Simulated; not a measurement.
Level of theory: DFT PBE, scalar-relativistic, plane waves, PAW. Cutoff 420 eV, Γ-centred meshes of about 0.25 Å⁻¹ or finer for metals and 0.3 Å⁻¹ for insulators (2π included), Gaussian smearing. No spin polarisation.

A search for Sn2Ge relaxed 23 candidates briefly (structure types from databases with the species swapped, cells proposed by chemical analogy and random cells on Wyckoff sites, of up to 6 atoms) and refined the best few, then tested the leader with random kicks and phonons.

Energies over the elements count from the elements' standard structures at the same level, with no fitted energy shifts. The references include grey tin.

Task: What is the best cell found for Sn2Ge?

Result: Space group P-3m1 (No. 164), trigonal, a = 4.498 Å, c = 11.058 Å. Sn on its first site is surrounded by 3 Ge at 2.74 Å and 1 Sn at 2.87 Å; Sn on its second site has 4 Sn at 2.81–2.87 Å; Ge has 1 Ge at 2.51 Å and 3 Sn at 2.74 Å. It came from a cell proposed by chemical analogy (P-3m1). The next of the refined candidates, in I4_1/amd (No. 141), is level with it within the noise. Its energy over the elements is +0.04 eV/atom, and it has no gap on the mesh. Its phonons show no imaginary mode on the q points computed. With its atoms moved at random it came back. 6 other screened cells within 0.15 eV/atom of the leader went unrefined.

```cif
data_structure
_symmetry_space_group_name_H-M 'P-3m1'
_symmetry_Int_Tables_number 164
_cell_length_a 4.4980
_cell_length_b 4.4980
_cell_length_c 11.0583
_cell_angle_alpha 90.000
_cell_angle_beta 90.000
_cell_angle_gamma 120.000
_cell_volume 193.75
loop_
_atom_site_label
_atom_site_type_symbol
_atom_site_symmetry_multiplicity
_atom_site_Wyckoff_symbol
_atom_site_fract_x
_atom_site_fract_y
_atom_site_fract_z
_atom_site_occupancy
Sn1 Sn 2 d 0.33333 0.66667 0.80890 1
Sn2 Sn 2 d 0.33333 0.66667 0.54893 1
Ge1 Ge 2 c 0.00000 0.00000 0.88670 1
```

It is the lowest found for this formula, but the separate elements lie lower; larger cells weren't tried. The zero gap may come from the functional, which often closes small gaps. The runs of the search kept here took about 150 CPU minutes on Intel(R) Xeon(R) Processor @ 2.70GHz, a shared host. Some candidate types were left out of the draw beforehand, so a known form may be missing.
